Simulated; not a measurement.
The calculation used an electronic-structure code, DFT PBE, scalar-relativistic, plane waves, PAW. All cells share a 420 eV cutoff and Γ-centred k meshes spaced at most about 0.3 Å⁻¹ (2π included). No spin polarisation.

These are static total energies at zero pressure.

Compare these two cells of MgCd2S3, each relaxed at this level.

A.

Space group P3m1 (No. 156). a = 4.139 Å, b = 4.139 Å, c = 10.121 Å, α = 90.00°, β = 90.00°, γ = 120.00°
| atom | site | symmetry | x | y | z |
| --- | --- | --- | --- | --- | --- |
| Mg | 1a | 3m. | 0.0000 | 0.0000 | 0.3313 |
| Cd | 1b | 3m. | 0.3333 | 0.6667 | 0.0053 |
| Cd | 1c | 3m. | 0.6667 | 0.3333 | 0.6633 |
| S | 1c | 3m. | 0.6667 | 0.3333 | 0.9164 |
| S | 1a | 3m. | 0.0000 | 0.0000 | 0.5748 |
| S | 1b | 3m. | 0.3333 | 0.6667 | 0.2590 |

B.

Space group Imm2 (No. 44). a = 4.141 Å, b = 12.402 Å, c = 5.838 Å, α = 90.00°, β = 90.00°, γ = 90.00°
```json
{"atom": "Mg", "site": "2a", "symmetry": "mm2", "x": "0.0000", "y": "0.0000", "z": "0.9980"}
{"atom": "Cd", "site": "4d", "symmetry": "m..", "x": "0.5000", "y": "0.1652", "z": "0.5008"}
{"atom": "S", "site": "2b", "symmetry": "mm2", "x": "0.5000", "y": "0.0000", "z": "0.7656"}
{"atom": "S", "site": "4d", "symmetry": "m..", "x": "0.5000", "y": "0.3379", "z": "0.7424"}
```

Question: Which placement of the atoms is lower in energy, and by how much?

Answer: B is lower, by 3 meV/atom. The two share one framework of sites and differ in which element sits where. A has Mg and Cd ordered on zinc blende sites, space group P3m1 (No. 156), 25.0 Å³/atom and a gap of 1.53 eV on its mesh; B has Mg and Cd ordered on zinc blende sites, space group Imm2 (No. 44), 25.0 Å³/atom and a gap of 1.69 eV. Counting S atoms around Cd and Mg (those within 1.25 times the shortest such distance or 1.15 times the sum of covalent radii, 1.27 where that leaves under three), A and B both have Mg 4, Cd 4. In A, Mg is surrounded by 4 S at 2.46–2.50 Å; Cd on its first site has 4 S at 2.55–2.57 Å; S on its first site has 4 Cd at 2.55–2.56 Å; 3 more sites not described. In B, Mg has 4 S at 2.47–2.48 Å; around Cd lie 4 S at 2.56–2.57 Å; S on a site of symmetry mm2 is surrounded by 2 Mg at 2.48 Å and 2 Cd at 2.57 Å; 1 more site not described. Both come from invented guesses. Shaken at random and relaxed again, A came back.

Kohn–Sham gaps at this level usually fall short of measured ones. Cells without such a test can be saddle points.
